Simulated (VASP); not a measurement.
Here is a VASP 6.6.1 calculation.

The input INCAR:

```
  PREC = Accurate
  ENCUT = 580
  EDIFF = 1E-7
  ISMEAR = 0
  SIGMA = 0.1
  LREAL = False
  LASPH = True
  NELM = 60
  ALGO = Normal
  ISIF = 3
  LWAVE = False
  LCHARG = False
  GGA = RE
  IVDW = 12
  IBRION = 2
  NSW = 60
  EDIFFG = -0.01
```

Contents of KPOINTS:

```
regular mesh
0
Gamma
  8 8 9
```

POSCAR

```
ZrB
1.0
    3.3062878900      0.0000000000      0.0000000000
    0.0000000000      3.3548418900      0.0000000000
    0.0000000000      0.0000000000      2.9433425900
Zr B
1 1
Direct
    0.0000000000      0.5000000000      0.1430201400
    0.5000000000      0.0000000000      0.7684669200
```

Potentials or basis: VASP PAW PBE potentials, release 64 (Zr_sv, B).

Launch:

```sh
$ cat potpaw_PBE.64/Zr_sv/POTCAR potpaw_PBE.64/B/POTCAR > POTCAR
$ mpirun -np 1 vasp_std > vasp.out
```

Problem. Estimate the band gap on the k mesh.

Solution. None (metal or under the smearing width).

Problem. Estimate the relaxed cell.

Solution. a = 3.123 Å, b = 3.159 Å, c = 2.661 Å, α = 90.00°, β = 90.00°, γ = 90.00°.

Problem. Estimate the space group after relaxing (to 0.05 Å).

Solution. P4/mmm (No. 123).

Final structure:
```yaml
crystal:
  lattice:
    - [3.12286, 0.00000, 0.00000]
    - [0.00000, 3.15865, 0.00000]
    - [0.00000, 0.00000, 2.66051]
  atoms:
    - { symbol: Zr, position: [0.00000, 0.50000, 0.20580] }
    - { symbol: B, position: [0.50000, 0.00000, 0.70569] }
```

Run time: the revPBE+D3(BJ) cell relaxation behind this (2 atoms in its input) took 13 min of wall time on one MPI rank of AMD EPYC 7R43 (Zen 3). The host was shared with other jobs, which can slow a run.
